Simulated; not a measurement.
**Ge-73 NMR of the central transition in Li2GeF6**

Cell: an entry of the Crystallography Open Database (COD), ions relaxed with PBE at fixed cell.

Space group P321 (No. 150); a = 8.4100, c = 4.6200 Å, γ = 120.00°.

```
site  Wyckoff  site symmetry       x       y       z
 Li1       3f            .2.  0.7026  0.7026  0.5000
 Li4       3e            .2.  0.3673  0.3673  0.0000
 Ge7       1a            32.  0.0000  0.0000  0.0000
 Ge8       2d            3..  0.3333  0.6667  0.5112
 F10       6g              1  0.0968  0.8900  0.7783
 F16       6g              1  0.2231  0.7634  0.2883
 F22       6g              1  0.4513  0.5787  0.7351
```

One atom of each set is listed.

All values are calculated (DFT, r2SCAN, plane waves and PAW, scalar-relativistic, 500 eV cutoff, Γ-centred 3×3×5 k-points, Fermi–Dirac smearing 0.02 eV), not measured.

Ge-73 has I = 9/2 and Q = -196.0 mb (Pyykkö 2018); at 9.4 T its Larmor frequency is ν₀ = 14.0 MHz. Only the quadrupole interaction is simulated: positions count from each site's isotropic chemical shift, and J coupling is left out, as are shift anisotropy and dipolar coupling, which fast spinning averages.

Q: What does the Ge-73 spectrum (fast magic-angle spinning) show for each site?

A: 

| site | first shell | C_Q (MHz) | η | P_Q (MHz) | δ_QIS (ppm) | breadth (kHz) |
| --- | --- | --- | --- | --- | --- | --- |
| Ge7 | 6 F at 1.82 Å | -3.75 | 0.00 | 3.75 | -99.5 | 2.99 |
| Ge8 | 6 F at 1.83 Å | -3.30 | 0.00 | 3.30 | -77.2 | 2.32 |

δ_QIS = −(ν_Q²/30ν₀²)[I(I+1) − 3/4](1 + η²/3) × 10⁶ ppm with ν_Q = 3|C_Q|/[2I(2I−1)]; it falls as 1/B₀² in ppm, and the breadth as 1/B₀ in kHz.

An axis of threefold or higher order runs through Ge7 and Ge8, so V_zz lies along it and η is zero.

The largest force is 0.5 eV/Å, so the atoms aren't at the calculated equilibrium and relaxing them would move these values.

Hardware: 1 thread of Arm Neoverse V1 (aarch64; 8 cores open to the job, memory cap 3.0 GiB, no GPU), a shared host with a load of 0.7 a core. Wall time 2.2 min, CPU time 2.2 min, peak memory 1.2 GiB.
